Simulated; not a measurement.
AuCu3-type ZrAg3

Level of theory: DFT, PBE, scalar-relativistic, no spin polarisation; plane waves to 420 eV with PAW datasets, Γ-centred 8×8×8 mesh, 0.05 eV Gaussian smearing; PAW files: the program's generated set soft_2.

```
Zr Ag
1.0
     4.27264    0.00000    0.00000
     0.00000    4.27264    0.00000
     0.00000    0.00000    4.27264
Zr Ag
1 3
Direct
  0.00000 0.00000 0.00000
  0.00000 0.50000 0.50000
  0.50000 0.50000 0.00000
  0.50000 0.00000 0.50000
```

The start was a prototype's sites filled with these elements, not a measured cell.

The geometry was relaxed with PBE and stays fixed; the gap of the first row includes a band path, the others are on their meshes. A negative pressure means that the level wants a smaller cell.

```csv
level,k-mesh,gap (eV),P (GPa),rough cost (core-min)
PBE,8×8×8,metal,0.0,–
PBE with spin–orbit coupling,8×8×8,metal,-0.1,1.1
LDA,8×8×8,metal,-9.1,0.11
PBEsol,8×8×8,metal,-5.5,0.11
```

(1) Give the gap and the pressure for r²SCAN (8×8×8, 500 eV).

Answer:

(1) Gap zero (metallic), pressure -2.2 GPa; cost roughly 16 core-seconds.

**Reading the ladder.**

To first order a pressure P at this geometry moves the equilibrium volume by ΔV/V ≈ P/B0, with B0 = 94 GPa from PBE's equation of state: r²SCAN −2.24/93.8 = −2.4 %, about 19.0 Å³/atom; PBEsol −5.54/93.8 = −5.9 %, about 18.3 Å³/atom; LDA −9.12/93.8 = −9.7 %, about 17.6 Å³/atom (from 19.50). These are estimates, not relaxations, and those over 6 % overshoot where the cell shrinks, since it stiffens.

The pressures rise from LDA over PBEsol to PBE. The gradient terms favour an uneven density and so weaken the binding; PBEsol's are smaller than PBE's, and LDA has none.

Pressures are a third of the stress tensor's trace; costs are rough, on shared cores (Arm Neoverse V2).
